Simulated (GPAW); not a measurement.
Write an ASE script for GPAW 26.7.0 that does the following.

```yaml
Task: band structure
Functional: LDA
Potentials_or_basis: the program's PAW data sets (release 1.2.1) made for this functional
Cutoff: 800 eV
Basis: pw
k_mesh: 8 × 8 × 7
Occupations: fermi-dirac, width 0.05 eV
Spin: no spin polarisation
Maxiter: 150
Band_path: GMKGALHA,LM,KH
Band_points: 80
```

The structure of CuO lies in CuO.xyz:

```xyz
2
Lattice="2.8363251093 0.0000000000 0.0000000000 -1.4181625547 2.4563295981 0.0000000000 0.0000000000 0.0000000000 2.7681127800" Properties=species:S:1:pos:R:3 pbc="T T T"
Cu     0.0000000000      0.0000000000      0.0000000000
O      1.4181625548      0.8187765326      1.3840563900
```

Measurements of this composition are mostly on another form, of space group No. 15.

These files were run (other wordings do the same):

run.py

```python
from ase.dft.bandgap import bandgap
from ase.io import read, write
from ase.units import GPa
from gpaw import GPAW, PW

atoms = read('CuO.xyz')

calc = GPAW(mode=PW(800),
            xc='LDA',
            kpts={'size': (8, 8, 7), 'gamma': True},
            occupations={'name': 'fermi-dirac', 'width': 0.05},
            nbands=19,
            convergence={'density': 1e-05, 'energy': 1e-05},
            maxiter=150,
            txt='gpaw.txt')
atoms.calc = calc
energy = atoms.get_potential_energy()
forces = atoms.get_forces()
stress = atoms.get_stress()
calc.write('gs.gpw')
write('result.traj', atoms)
print(f'Energy: {energy:.6f} eV')
print('Forces (eV/A):')
print(forces.round(4))
print('Stress (GPa):', (stress / GPa).round(3))
print('Fermi level:', round(calc.get_fermi_level(), 4), 'eV')
print(f'Gap: {bandgap(calc)[0]:.4f} eV, direct: {bandgap(calc, direct=True)[0]:.4f} eV')

path = atoms.cell.bandpath('GMKGALHA,LM,KH', npoints=80, eps=1e-4)
bs_calc = calc.fixed_density(kpts=path, symmetry='off', nbands=27,
                             convergence={'bands': 'CBM+6.0', 'eigenstates': 1e-6}, txt='bands.txt')
bs = bs_calc.band_structure()
bs.write('bs.json')
print(f'Gap on the path: {bandgap(bs_calc)[0]:.4f} eV')
```

Potentials or basis: the program's PAW data sets (release 1.2.1) made for this functional, pw.

Run with:

```console
$ OMP_NUM_THREADS=1 python run.py
```

It gave:

```
Pressure                : -15.4 GPa
Band gap along the path : none (metal or under the smearing width)
```

Caveat: with this Cu data set, volumes or pressures lay over 1.5 % or 2 GPa off other programs in two to four cells of ten; so large a pressure means that the cell lies far from this level's equilibrium, or that cutoff or potentials fall short; an odd number of electrons without spin polarisation forces a metal; a magnetic or distorted state may lie lower; the run has no spin polarisation; semilocal functionals often make such compounds metallic where correlation or magnetic order opens a gap, which also shifts bond lengths.

It took 22 s on 1 thread of Arm Neoverse V2 (shared host), peak memory 0.22 GiB.
